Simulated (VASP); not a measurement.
C3ClH3: single point with PBEsol

Molecule: C3ClH3, in a box.

```xyz
7
Lattice="14.5438 0.0000 0.0000 0.0000 15.0438 0.0000 0.0000 0.0000 15.5438" Properties=species:S:1:pos:R:3 pbc="T T T"
C     8.3590    6.3150    8.2502
C     7.5554    7.1598    7.9268
C     6.5898    8.1614    7.5429
Cl    7.3747    9.7045    7.0120
H     9.0787    5.5751    8.5337
H     5.9298    8.4228    8.3807
H     5.9741    7.8217    6.6995
```

```json
{
  "Program": "VASP 6.6.1",
  "Task": "single point",
  "Functional": "PBEsol",
  "Potentials or basis": "VASP PAW PBE potentials, release 64 (C, Cl, H)",
  "Cutoff": "400 eV",
  "k mesh": "1 × 1 × 1",
  "Occupations": "gaussian, width 0.01 eV",
  "Spin": "no spin polarisation"
}
```

| Property | Result |
| --- | --- |
| Largest force | 0.327 eV/Å |
| Gap between the frontier levels | 5.20 eV |

Forces on the atoms (eV/Å):
```
C   -0.078  0.099 -0.038
C   -0.095  0.146 -0.055
C    0.313  0.092 -0.023
Cl  -0.103 -0.229  0.079
H    0.088 -0.112  0.043
H   -0.064  0.036  0.091
H   -0.059 -0.032 -0.097
```

Levels at points of the mesh, in eV from the valence-band top:
```tsv
k point	band 8	band 9	band 10	band 11	band 12	band 13	band 14	band 15
(0.00, 0.00, 0.00)	-0.67	-0.60	-0.17	0.00	5.20	6.26	6.38	6.87
```

Wall time 48 s on 4 MPI ranks on Intel(R) Xeon(R) 6975P-C (Granite Rapids) (shared host), peak memory 0.66 GiB a rank.

Caveat: the standard files for N, O and F lose accuracy on very short bonds; the PAW data sets were made with another functional, which shifts forces and pressure a little.
